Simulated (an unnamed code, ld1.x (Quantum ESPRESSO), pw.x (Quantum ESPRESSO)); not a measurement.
## From atom to crystal: TM potential for ruthenium (Ru)

```
Element                 : Ru (Z = 44)
Generator               : ld1.x (Quantum ESPRESSO) 7.5
Type                    : norm-conserving Troullier–Martins (Kleinman–Bylander form)
Functional              : PBEsol
Relativity              : scalar-relativistic
Frozen core             : [Kr]
Valence charge          : 8
Reference configuration : 4d7.5 5s0.5 5p0
Partial waves           : 5s (bound): rc 2.35 bohr; 5p (bound, empty): rc 4.10 bohr; 4d (bound): rc 1.30 bohr
Local potential         : the d channel
Core correction         : Bessel-smoothed model core inside 0.60 bohr
```

Atomic tests: cutoffs needed: 60 Ry and 70 Ry (the cutoffs (Ry, on a coarse ladder) from which the occupation-weighted sum of valence levels, in a spherical-Bessel basis at the reference potential, stays within 10 and 1 mRy of its value at 400 Ry); ghost test: ghost states, extra bound levels that the all-electron valence spectrum of the same l lacks: s at -109.9 eV, p at -30.1 eV; a true bound ghost makes a file unfit for plane-wave use (spherical-Bessel basis up to 400 Ry, 20 bohr box); configuration tests: 1 of 7 tests not solved or not reliable.

Crystal test: bcc Ru in pw.x 7.5, no spin, 15³ k-points, Fermi–Dirac smearing 0.01 Ry, cutoffs 85/340 Ry. The lattice is a test structure that the element need not adopt, and mesh and smearing are coarse.

pw.x input:

```
&control
  calculation='scf', prefix='x', pseudo_dir='./', outdir='./tmp', tstress=.true., disk_io='low'
/
&system
  ibrav=0, nat=1, ntyp=1, ecutwfc=85, ecutrho=340, nbnd=11,
  occupations='smearing', smearing='fd', degauss=0.01
/
&electrons
  conv_thr=1e-09, mixing_beta=0.4, electron_maxstep=70
/
ATOMIC_SPECIES
Ru 1.0 Ru.UPF
CELL_PARAMETERS angstrom
  -1.50986096 1.50986096 1.50986096
  1.50986096 -1.50986096 1.50986096
  1.50986096 1.50986096 -1.50986096
ATOMIC_POSITIONS crystal
Ru 0.0000 0.0000 0.0000
K_POINTS automatic
15 15 15 0 0 0
```

```bash
pw.x < Ru.scf.in > Ru.scf.out
```

How does the run end?

It converges; the pressure is 24.45 GPa against 0.38 GPa from all-electron LAPW. The largest radius (4.10 bohr) exceeds half the bond length (2.47 bohr), so the spheres overlap, which is one possible source of error among others. This is a poor potential for the solid. The free energy does not fall steadily as the cutoff rises, most likely since the density grid, which shrinks with it, is too coarse for the model core; the lower cutoffs are not converged. Note: ghost states, extra bound levels that the all-electron valence spectrum of the same l lacks: s at -109.9 eV, p at -30.1 eV. A true bound ghost makes a file unfit for plane-wave use. Atomic configuration tests: 1 of 7 tests not solved or not reliable. The log shows:

```
     kinetic-energy cutoff     =      85.0000  Ry
     charge density cutoff     =     340.0000  Ry
     scf convergence threshold =      1.0E-09
     Exchange-correlation= PBESOL
     number of k points=   120  Fermi-Dirac smearing, width (Ry)=  0.0100
     iteration #  1     ecut=    85.00 Ry     beta= 0.40
     total energy              =    -137.02422498 Ry
     estimated scf accuracy    <      25.35826633 Ry
     iteration #  2     ecut=    85.00 Ry     beta= 0.40
     total energy              =    -141.14233162 Ry
     estimated scf accuracy    <       3.13561850 Ry
     iteration #  3     ecut=    85.00 Ry     beta= 0.40
     total energy              =    -141.24845862 Ry
     estimated scf accuracy    <       0.30092924 Ry
     iteration #  4     ecut=    85.00 Ry     beta= 0.40
     total energy              =    -141.25706848 Ry
     estimated scf accuracy    <       0.11260288 Ry
     [... 9 iterations left out ...]
     iteration # 14     ecut=    85.00 Ry     beta= 0.40
     total energy              =    -141.28483602 Ry
     estimated scf accuracy    <       0.00000004 Ry
     iteration # 15     ecut=    85.00 Ry     beta= 0.40
     total energy              =    -141.28483602 Ry
     estimated scf accuracy    <          1.9E-09 Ry
     iteration # 16     ecut=    85.00 Ry     beta= 0.40
     total energy              =    -141.28483602 Ry
     estimated scf accuracy    <          4.2E-09 Ry
     iteration # 17     ecut=    85.00 Ry     beta= 0.40
     the Fermi energy is    15.9396 ev
!    total energy              =    -141.28483602 Ry
     estimated scf accuracy    <          6.5E-10 Ry
     smearing contrib. (-TS)   =      -0.00706149 Ry
     The total energy is F=E-TS. E is the sum of the following terms:
     one-electron contribution =       0.23242740 Ry
     hartree contribution      =       8.65030393 Ry
     xc contribution           =    -109.34510455 Ry
     ewald contribution        =     -40.81540132 Ry
     convergence has been achieved in  17 iterations
          total   stress  (Ry/bohr**3)                   (kbar)     P=      244.47
```

Run time: one of the runs behind this needed 1.6 s of wall time on one thread of Arm Neoverse V1. The machine was shared, so the time is rough.
